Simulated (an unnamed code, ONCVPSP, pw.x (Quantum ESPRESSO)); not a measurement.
Equation-of-state test of one ONCV potential (H)

- Element: hydrogen
- Generator: ONCVPSP 4.0.1.1 (patched build)
- Type: optimised norm-conserving Vanderbilt (ONCV)
- Functional: PBE
- Relativity: scalar-relativistic
- Frozen core: none
- Valence charge: 1
- Reference configuration: 1s1
- Partial waves: 1s: rc 1.55 bohr, ncon 3, nbas 8, qcut 8.4 1/bohr, 2 projectors, debl 1.6 Ha
- Local potential: polynomial inside 1.50 bohr (lpopt 5, dvloc0 0 Ha)
- Core correction: none

Crystal test: bcc H in pw.x 7.5, no spin, 18³ k-points, Fermi–Dirac smearing 0.01 Ry, cutoffs 45/180 Ry. The reference is all-electron LAPW (unnamed code) with the same functional, mesh and smearing; V0 and B0 come from Birch–Murnaghan fits to the pressures at five volumes. Errors are pseudo minus all-electron; Δ is the rms difference of the E(V) curves that follow from these fits, minima aligned, over ±6 % about the mean V0. Mesh and smearing are coarse, so the numbers serve the comparison and aren't converged zero-temperature values; the lattice is a test structure that the element need not adopt.

All-electron: a0 = 1.811 Å (V0 = 2.97 Å³/atom), B0 = 107.8 GPa.

**Question.** How far does the potential miss the all-electron equation of state?

**Answer.** mean pressure error (GPa): +9.68. The pressure does not cross zero within the volumes sampled, so no fit is given. This is a poor potential for the solid.

| V (Å³/atom) | P all-electron (GPa) | P pseudo (GPa) |
| --- | --- | --- |
| 2.881 | 3.34 | 14.38 |
| 2.957 | 0.38 | 10.68 |
| 3.033 | -2.27 | 7.35 |
| 3.109 | -4.64 | 4.36 |
| 3.185 | -6.78 | 1.66 |

**Question.** At the middle volume, how do free energy and pressure move when the wave cutoff is lowered (ecutrho kept at four times it)?

**Answer.**

| cutoff (Ry) | shift of F (meV/atom) | shift of P (GPa) |
| --- | --- | --- |
| 20 | +87.5 | -9.16 |
| 27 | +22.0 | -3.45 |
| 36 | +3.4 | -0.79 |

The run at the middle volume (195 k-points, 3 iterations) took about 1.6 s on one core of a shared host (Neoverse-N1, 64 threads, 124 GiB, load 53).
